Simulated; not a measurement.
Computed with DFT PBE, scalar-relativistic, plane waves, PAW. Several structures of Cu2MoN3 from a search were relaxed, and the powder pattern of one of them was computed from 10° to 70° in 2θ (λ = 1.5406 Å).

Cu Kα1 powder pattern (kinematic, no thermal factors).
| 2θ (°) | relative intensity |
| --- | --- |
| 10.88 | 2 |
| 21.86 | 19 |
| 33.05 | 28 |
| 35.04 | 2 |
| 36.80 | 82 |
| 41.69 | 100 |
| 48.94 | 8 |
| 56.60 | 4 |
| 57.93 | 37 |
| 62.86 | 28 |
| 67.41 | 4 |
| 68.33 | 7 |
| 69.35 | 3 |

Problem. Which structure gives it?
A.

```cif
data_structure
_symmetry_space_group_name_H-M 'P-3m1'
_symmetry_Int_Tables_number 164
_cell_length_a 2.9543
_cell_length_b 2.9543
_cell_length_c 8.1240
_cell_angle_alpha 90.000
_cell_angle_beta 90.000
_cell_angle_gamma 120.000
_cell_volume 61.41
loop_
_atom_site_label
_atom_site_type_symbol
_atom_site_symmetry_multiplicity
_atom_site_Wyckoff_symbol
_atom_site_fract_x
_atom_site_fract_y
_atom_site_fract_z
_atom_site_occupancy
Cu1 Cu 2 d 0.33333 0.66667 0.36296 1
Mo1 Mo 1 a 0.00000 0.00000 0.00000 1
N1 N 2 d 0.33333 0.66667 0.85312 1
N2 N 1 b 0.00000 0.00000 0.50000 1
```

B.

```cif
data_structure
_symmetry_space_group_name_H-M 'I4/mmm'
_symmetry_Int_Tables_number 139
_cell_length_a 3.1841
_cell_length_b 3.1841
_cell_length_c 12.8532
_cell_angle_alpha 90.000
_cell_angle_beta 90.000
_cell_angle_gamma 90.000
_cell_volume 130.31
loop_
_atom_site_label
_atom_site_type_symbol
_atom_site_symmetry_multiplicity
_atom_site_Wyckoff_symbol
_atom_site_fract_x
_atom_site_fract_y
_atom_site_fract_z
_atom_site_occupancy
Cu1 Cu 4 d 0.00000 0.50000 0.25000 1
Mo1 Mo 2 a 0.00000 0.00000 0.00000 1
N1 N 4 e 0.50000 0.50000 0.34622 1
N2 N 2 b 0.50000 0.50000 0.00000 1
```

C.

```cif
data_structure
_symmetry_space_group_name_H-M 'P-6m2'
_symmetry_Int_Tables_number 187
_cell_length_a 2.9045
_cell_length_b 2.9045
_cell_length_c 8.9115
_cell_angle_alpha 90.000
_cell_angle_beta 90.000
_cell_angle_gamma 120.000
_cell_volume 65.11
loop_
_atom_site_label
_atom_site_type_symbol
_atom_site_symmetry_multiplicity
_atom_site_Wyckoff_symbol
_atom_site_fract_x
_atom_site_fract_y
_atom_site_fract_z
_atom_site_occupancy
Cu1 Cu 2 g 0.00000 0.00000 0.30172 1
Mo1 Mo 1 a 0.00000 0.00000 0.00000 1
N1 N 1 b 0.00000 0.00000 0.50000 1
N2 N 2 h 0.33333 0.66667 0.85783 1
```

D.

```cif
data_structure
_symmetry_space_group_name_H-M 'Cm'
_symmetry_Int_Tables_number 8
_cell_length_a 5.2807
_cell_length_b 3.0037
_cell_length_c 8.4533
_cell_angle_alpha 90.000
_cell_angle_beta 102.705
_cell_angle_gamma 90.000
_cell_volume 130.80
loop_
_atom_site_label
_atom_site_type_symbol
_atom_site_symmetry_multiplicity
_atom_site_Wyckoff_symbol
_atom_site_fract_x
_atom_site_fract_y
_atom_site_fract_z
_atom_site_occupancy
Cu1 Cu 2 a 0.21488 0.00000 0.62693 1
Cu2 Cu 2 a 0.79243 0.00000 0.37265 1
Mo1 Mo 2 a 0.96894 0.00000 0.00050 1
N1 N 2 a 0.71995 0.00000 0.13807 1
N2 N 2 a 0.30195 0.00000 0.86128 1
N3 N 2 a 0.00511 0.50000 0.50058 1
```

Solution. A. Its strongest line, at 2θ = 41.69°, has d = λ/(2 sin θ) = 2.165 Å and is the (1 0 2) reflection of the conventional P-3m1 cell with a = 2.954 Å, c = 8.124 Å. The others have their strongest lines at 35.7° (P-6m2); 37.4° (Cm); 42.5° (I4/mmm). In energy it lies 181 meV/atom above the lowest of those shown.

These are computed cells and needn't be stable.

Timing: 4 of the runs behind this (PBE cell relaxation; inputs of 6 atoms) took 51 s to 4 min of wall time each, on 1 to 4 threads of Arm Neoverse V1. Launch command of the longest: `dft run input.yaml --threads 1 --pin off --max-ram 2560MiB --backend cpu --events-out ev --progress --plain --runs-dir out`. The hosts were shared, so the times are rough. The program was a development build.
